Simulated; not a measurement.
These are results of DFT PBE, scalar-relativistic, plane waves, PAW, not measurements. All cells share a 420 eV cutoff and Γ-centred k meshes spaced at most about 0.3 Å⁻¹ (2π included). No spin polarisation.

Each guess is relaxed in cell and atoms at zero pressure, on a coarse mesh first where it starts far from rest and then on a converged one. The steps can't lower the symmetry of the start, but it can rise. Energies are static (0 K, no zero-point motion).

Two unrelaxed guesses for Hf2SnO6:

A.

```xyz
9
Lattice="3.8571 0.0000 0.0000 -1.9285 3.3403 0.0000 0.0000 0.0000 9.4479" Properties=species:S:1:pos:R:3 pbc="T T T"
Hf    0.0000    2.2269    3.1493
Hf    1.9286    1.1134    6.2987
Sn    0.0000    0.0000    0.0000
O     0.0000    2.2269    5.5113
O     1.9286    1.1134    8.6606
O     0.0000    0.0000    2.3620
O     0.0000    2.2269    0.7873
O     1.9286    1.1134    3.9367
O     0.0000    0.0000    7.0859
```

B.

```xyz
9
Lattice="-1.9285 1.9285 8.1822 1.9285 -1.9285 8.1822 1.9285 1.9285 -8.1822" Properties=species:S:1:pos:R:3 pbc="T T T"
Hf    0.0000    0.0000   10.9096
Hf    0.0000    0.0000    5.4547
Sn    0.0000    0.0000    0.0000
O     0.0000    1.9285    1.3636
O     0.0000    1.9285    6.8185
O     1.9285    0.0000    4.0911
O     1.9285    0.0000    6.8185
O     0.0000    1.9285    4.0911
O     1.9285    0.0000    1.3636
```

Question: Where do they end, and which end is lower?

Answer: A ends lower, by 11 meV/atom. A: P-3m1 at 13.5 Å³/atom → P-3m1 at 11.2 Å³/atom; B: I4/mmm at 13.5 Å³/atom → I4/mmm at 11.2 Å³/atom. Counting O atoms around Hf and Sn (those within 1.25 times the shortest such distance or 1.15 times the sum of covalent radii), the end of A and the end of B both have Hf 8, Sn 8. End of A. Conventional cell: a = 3.579 Å, c = 9.049 Å. Hf has 8 O at 2.20–2.26 Å; around Sn lie 8 O at 2.21–2.28 Å; around O on its first site lie 4 Hf at 2.20–2.22 Å and 6 O at 2.53–2.56 Å; 2 more sites not described. End of B. Conventional cell: a = 3.617 Å, c = 15.342 Å. Around Hf lie 8 O at 2.21 Å; Sn has 8 O at 2.22 Å; around O on a site of symmetry -4m2 lie 4 Hf at 2.21 Å and 6 O at 2.55–2.56 Å; 1 more site not described.

Ends held by symmetry can be saddle points. These runs have no spin–orbit coupling, which can matter for Hf.
